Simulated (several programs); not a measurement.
**PtTe₂ (1T monolayer) from semi-empirical methods to plane-wave DFT**

A free-standing 1T monolayer of PtTe₂, relaxed with r2SCAN in the unnamed code, was computed with several methods. In-plane lattice: a = 3.983 Å, b = 3.983 Å, γ = 120.0°; thickness between the outer nuclei 2.79 Å. Pt is surrounded by 6 Te at 2.69 Å; Te is surrounded by 3 Pt at 2.69 Å. Computed, not measured; no magnetism was allowed, and whether the structure is a known phase isn't checked.

```yaml
crystal:
  lattice:
    - [3.98340, 0.00000, 0.00000]
    - [-1.99170, 3.44972, 0.00000]
    - [0.00000, 0.00000, 30.52659]
  atoms:
    - { symbol: Pt, position: [0.00000, 0.00000, 0.29482] }
    - { symbol: Te, position: [0.33333, 0.66667, 0.34060] }
    - { symbol: Te, position: [0.66667, 0.33333, 0.24905] }
```
Periodic in the plane only; c spans the vacuum.

Gaps and times are for a single point on this cell. Times are rough, from shared hosts (AMD EPYC 7R13 Processor; Arm Neoverse V1; NVIDIA H100 80GB HBM3), and each method has its own mesh and cell size. PM6 (MOPAC), PM7 (MOPAC), GFN1-xTB (tblite), GFN2-xTB (tblite) treat a cluster of cells at its zone centre, which samples few k points: where these miss a band edge, the gap comes out too large for that reason alone. Gaps from k meshes are read at a limited set of points (mesh, symmetry points, PBE's band edges), so each method's own least gap may be somewhat smaller. xTB and the PM methods were fitted mostly to molecules, and can miss a solid's gap by electronvolts. Minimal bases can be far off for gaps. Times of the plane-wave ladder aren't listed, since it ran on unlike processors and cards. GLLB-SC's gap includes the derivative discontinuity. d marks a direct gap, i an indirect one (no mark: not told apart), a dash a value that wasn't computed or didn't pass its checks.

```json
{"method": "GFN1-xTB (tblite)", "kind": "tight binding", "gap (eV)": "1.10", "atoms computed": "cluster", "processor time": "–"}
{"method": "GFN2-xTB (tblite)", "kind": "tight binding", "gap (eV)": "0.58", "atoms computed": "cluster", "processor time": "–"}
{"method": "PM7 (MOPAC)", "kind": "semi-empirical", "gap (eV)": "6.46", "atoms computed": "cluster", "processor time": "–"}
{"method": "light PBE (260 eV and a coarse mesh)", "kind": "light plane-wave", "gap (eV)": "0.69 i", "atoms computed": "3", "processor time": "4.9 s"}
{"method": "PBE/single zeta (GPAW)", "kind": "small basis", "gap (eV)": "1.04 i", "atoms computed": "3", "processor time": "–"}
{"method": "LDA", "kind": "semilocal", "gap (eV)": "0.67 i", "atoms computed": "3", "processor time": "–"}
{"method": "PBE", "kind": "semilocal", "gap (eV)": "0.71 i", "atoms computed": "3", "processor time": "–"}
{"method": "PBE+SOC", "kind": "semilocal", "gap (eV)": "0.32 i", "atoms computed": "3", "processor time": "–"}
{"method": "r2SCANh", "kind": "hybrid", "gap (eV)": "1.23 i", "atoms computed": "3", "processor time": "–"}
{"method": "r2SCAN", "kind": "semilocal", "gap (eV)": "0.86 i", "atoms computed": "3", "processor time": "–"}
{"method": "r2SCAN0", "kind": "hybrid", "gap (eV)": "1.81 i", "atoms computed": "3", "processor time": "–"}
{"method": "PM6 (MOPAC)", "kind": "semi-empirical", "gap (eV)": "3.48", "atoms computed": "cluster", "processor time": "–"}
{"method": "GLLB-SC (GPAW)", "kind": "model potential", "gap (eV)": "0.90", "atoms computed": "3", "processor time": "–"}
{"method": "PBE0", "kind": "hybrid", "gap (eV)": "1.72 i", "atoms computed": "3", "processor time": "–"}
{"method": "HSE06", "kind": "hybrid", "gap (eV)": "1.11 i", "atoms computed": "3", "processor time": "–"}
{"method": "HSE06+SOC", "kind": "hybrid", "gap (eV)": "0.69 i", "atoms computed": "3", "processor time": "–"}
```

Against HSE06 (1.11 eV) and with closed or daggered gaps left aside, the nearest gap at the points sampled is that of GFN1-xTB (tblite) (-0.01 eV) and the farthest that of PM7 (MOPAC) (+5.35 eV). HSE06 is only a yardstick of convenience, and nearness to it can be luck.

Only the rows marked +SOC include spin-orbit coupling.
